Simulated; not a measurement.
CrF2: the effect of functional

Crystal: CrF2.

```xyz
3
Lattice="3.0365 0.0000 0.0000 -1.5182 2.6297 0.0000 0.0000 0.0000 4.8985" Properties=species:S:1:pos:R:3 pbc="T T T"
Cr    0.0000    0.0000    0.0000
F     0.0000    1.7531    1.2344
F     1.5182    0.8766    3.6641
```

Measurements of this composition are mostly on another form, of space group No. 14.

Alike in all runs:

| Item | Value |
| --- | --- |
| Program | unnamed code |
| Task | band structure |
| Potentials or basis | built-in PAW |
| Cutoff | 420 eV (not typed: the program's choice for these potentials) |
| k mesh | 7 × 7 × 5 |
| Occupations | fermi-dirac, width 0.05 eV |
| Spin | collinear spin, ferromagnetic start |
| Starting moments | [3.0, 0.0, 0.0] μB |

One run gave: pressure 5.3 GPa; largest force 0.87 eV/Å. Which functional did it use?
A. PBEsol
B. RPBE
C. LDA

B.

```csv
functional,pressure (GPa),largest force (eV/Å)
LDA,-8.2,1.58
PBEsol,-3.2,1.31
RPBE,5.3,0.87
```

Caveats: a cell with one magnetic atom can't hold antiferromagnetic order, which such compounds often take; the PAW data sets come from PBE, with cores solved anew for the run's functional, which leaves a small shift of forces and pressure; forces of over 1 eV/Å show positions far from the minimum, so gaps and moduli don't describe the material at rest (some runs).

Runs at the PBE level aren't shown here.

Wall-clock times with 3 atoms in the input: RPBE band structure, 3.6 s; PBEsol band structure, 3.7 s; LDA band structure, 4.5 s. They ran on 2 threads of Arm Neoverse V2. Launch command: `dft run input.yaml --threads 2 --pin off --max-ram 5632MiB --backend cpu --events-out ev --progress --plain --runs-dir out`. This isn't a like-for-like benchmark. The hosts were shared with other jobs. The program was a development build.
